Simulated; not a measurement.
## IrPt₂: start and end of a relaxation

This trial cell of IrPt₂ was written down by chemical analogy (P-3m1, No. 164). Its size is a guess.

POSCAR.start

```
Ir Pt
1.0
     2.75000    0.00000    0.00000
    -1.37500    2.38157    0.00000
     0.00000    0.00000    6.74000
Ir Pt
1 2
Direct
  0.00000 0.00000 0.00000
  0.33333 0.66667 0.33333
  0.66667 0.33333 0.66667
```

Computed with DFT PBE, scalar-relativistic, plane waves, PAW. Cutoff 420 eV, Gaussian smearing, Γ-centred meshes. Cell and atoms relax first on a coarse mesh, the cell is then made exact in the group found at 0.06 to 0.08 Å, and last on a converged mesh; the steps can't lower the symmetry of their start. A test start found moments, so the last steps have collinear spin.

POSCAR.end

```
Ir Pt
1.0
     2.79533    0.00000    0.00000
    -1.39766    2.42082    0.00000
     0.00000    0.00000    6.76420
Ir Pt
1 2
Direct
  0.00000 0.00000 0.00000
  0.33333 0.66667 0.32843
  0.66667 0.33333 0.67157
```

The symmetry stays P-3m1 (No. 164). The volume per atom grows by 3.7 %, from 14.7 to 15.3 Å³. The shortest distance goes from 2.75 Å (Ir–Pt, Ir–Ir and Pt–Pt) to 2.75 Å (Ir–Pt).

```yaml
Volume_per_atom: 15.26 Å³
Density: 21.13 g/cm³
Formation_energy: +0.07 eV/atom
Gap_on_the_12×12×6_mesh_of_the_3-atom_cell: 0 eV (a metal)
Net_moment_per_atom: 0.00 μB
Moment_by_site: all under 0.1 μB
```

The zero of energy is the elements' standard structures at the same level; no fitted shifts are applied. A positive value: parting into the elements would lower its energy.

The last run used collinear spin and Gaussian smearing of 0.10 eV. Spin–orbit coupling, which can matter for Ir and Pt, is left out. A later test with randomly moved atoms came back to the same energy, though modes that don't fit the test's cell weren't probed. Another cell of the same search, in P4/nmm, lies 54 meV/atom lower, so this cell isn't the stable form at this level.

Wall time of the runs, where recorded: PBE single point (3 atoms), 5.8 s; PBE cell relaxation (3 runs, 3 to 6 atoms), 6.4 s to 2 min each. They ran on one thread of Intel Xeon Platinum 8488C (Sapphire Rapids). Launch command: `dft run input.yaml --threads 1 --pin off --max-ram 2560MiB --backend cpu --events-out ev --progress --plain --runs-dir out`. The times give a sense of scale, and aren't a controlled comparison. The hosts were shared, and the program was a development build.
